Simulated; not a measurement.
**Structures of CsBa$_{3}$: which is lowest?**

Plane-wave DFT with scalar-relativistic PAW potentials, cutoff 420 eV, Γ-centred meshes chosen by cell and gap, Gaussian smearing with energies taken to zero width. Every cell was relaxed (cell and atoms) in a run of its own, within the symmetry of its start. Functional: PBE.

Relaxed structures (starts from databases or built by putting these elements on another compound's sites):
A. P6_3/mmc, 8 atoms in the computed cell, a = 9.345 Å, c = 7.662 Å; sites (symmetry × multiplicity) Cs -6m2 × 2, Ba mm2 × 6; start: built
B. Pm-3n, 8 atoms in the computed cell, a = 8.255 Å; sites (symmetry × multiplicity) Cs m-3. × 2, Ba -4m.2 × 6; start: built

Problem. Rank them by energy. Could pressure change the order?

Solution.
| structure | group | E − E(lowest) (meV/atom) | V (Å³/atom) | gap on mesh (eV) |
| --- | --- | --- | --- | --- |
| A | P6_3/mmc | 0.0 | 72.42 | 0.00 |
| B | Pm-3n | 14.5 | 70.32 | 0.00 |

A is lowest, 14 meV/atom under B. The two lowest differ in volume by under 3 %, too little for a first-order estimate of what pressure does to that pair (other pairs aren't weighed here); with rigid cells even 3 % in favour of the higher one would need about 1 GPa. Other structures may lie lower than all of these, and vibrations aren't counted.

Spin-orbit coupling is left out, which matters for the bands of heavy elements.

Run times: of two timed runs behind this (PBE cell relaxation; inputs of 8 atoms), the shorter needed 47 s of wall time and the longer 2.4 min, on one thread of Arm Neoverse V1 or Intel Xeon 6975P-C (Granite Rapids). Launch command: `dft run input.yaml --threads 1 --pin off --max-ram 2560MiB --backend cpu --events-out ev --progress --plain --runs-dir out`. The hosts were shared with other jobs. The program was a development build.
